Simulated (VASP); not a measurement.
# SnS: constrained RPA: interaction by choice of target states

SnS, molecule in box, 2 atoms in the cell. PBE, constrained RPA for the effective Coulomb interaction; PAW potentials S_GW, Sn_d_GW (PBE set).

Empty bands asked for: 150; Cutoff of the response function (eV): 100.

## Input

INCAR.step1:
```
SYSTEM = SnS
ALGO = Normal
EDIFF = 1E-7
ENCUT = 350
GGA = PE
ISMEAR = -1
LASPH = .True.
LCHARG = .False.
LWAVE = .True.
NELM = 150
PREC = Accurate
SIGMA = 0.02
```

INCAR.step2, as INCAR.step1 but for:
```
- ALGO = Normal
- NELM = 150
+ ALGO = Exact
+ LOPTICS = .True.
+ NBANDS = 160
+ NELM = 1
```

INCAR.step3:
```
SYSTEM = SnS
ALGO = CRPA
ENCUT = 350
ENCUTGW = 100
GGA = PE
ISMEAR = -1
LASPH = .True.
LCHARG = .False.
LOCALIZED_BASIS = BLOCH
LWAVE = .False.
NBANDS = 160
NCRPA_BANDS = 9 10
NTARGET_STATES = 9 10
PREC = Accurate
PRECFOCK = Fast
SIGMA = 0.02
```

INCAR.step4, as INCAR.step3 but for:
```
- NCRPA_BANDS = 9 10
- NTARGET_STATES = 9 10
+ NCRPA_BANDS = 9 10 11 12
+ NTARGET_STATES = 9 10 11 12
```

INCAR.step6 changes the same tags again: NCRPA_BANDS = 8 9 10 11 12 13; NTARGET_STATES = 8 9 10 11 12 13.

INCAR.step7, as INCAR.step6 but for:
```
- NCRPA_BANDS = 8 9 10 11 12 13
- NTARGET_STATES = 8 9 10 11 12 13
+ NTARGET_STATES = 9 10 11 12
```

KPOINTS:
```
k-points
0
Gamma
  1 1 1
```

POSCAR:
```
SnS
1.0
    5.5000000000      0.0000000000      0.0000000000
    0.0000000000      5.5000000000      0.0000000000
    0.0000000000      0.0000000000      7.7100000000
S Sn
1 1
Direct
    0.5000000000      0.5000000000      0.3567428000
    0.5000000000      0.5000000000      0.6432572000
```

Commands (each step's output is kept before the next begins):
```
cat potpaw_PBE.64/S_GW/POTCAR potpaw_PBE.64/Sn_d_GW/POTCAR > POTCAR
cp INCAR.step1 INCAR
mpirun -np 4 vasp_std > vasp.out
cp INCAR.step2 INCAR
mpirun -np 4 vasp_std > vasp.out
cp INCAR.step3 INCAR
mpirun -np 4 vasp_std > vasp.out
rm WFULL*.tmp
cp INCAR.step4 INCAR
mpirun -np 4 vasp_std > vasp.out
rm WFULL*.tmp
mpirun -np 4 vasp_std > vasp.out
rm WFULL*.tmp
cp INCAR.step6 INCAR
mpirun -np 4 vasp_std > vasp.out
rm WFULL*.tmp
cp INCAR.step7 INCAR
mpirun -np 4 vasp_std > vasp.out
```

## Result

- Smallest screened Coulomb mean in the table (eV): 5.39
- Largest (eV): 5.86

Interaction by choice of target states:

| Target states | Number of target states | Screened Coulomb mean (eV) | Screened exchange between states (eV) | Bare exchange between states (eV) |
|---|---|---|---|---|
| HOMO | 2 | 5.86 | 0.35 | 0.50 |
| HOMO and LUMO | 4 | 5.52 | 0.51 | 0.81 |
| HOMO-1 to LUMO+1 | 4 | 5.52 | 0.51 | 0.81 |
| full screening, integrals of HOMO and LUMO | 4 | 5.39 | 0.31 | 0.81 |

Limits: levels of equal energy are kept together, so some of these choices give the same set; the molecule sits in a small periodic box, whose images bear on all the integrals, and no larger one was tried; the means run over equal and unlike pairs of target states, whose integrals can move in opposite directions.

VASP 6.6.1 took 28 s on 4 cores (AMD EPYC 9R45 (Zen 5)), a shared host.
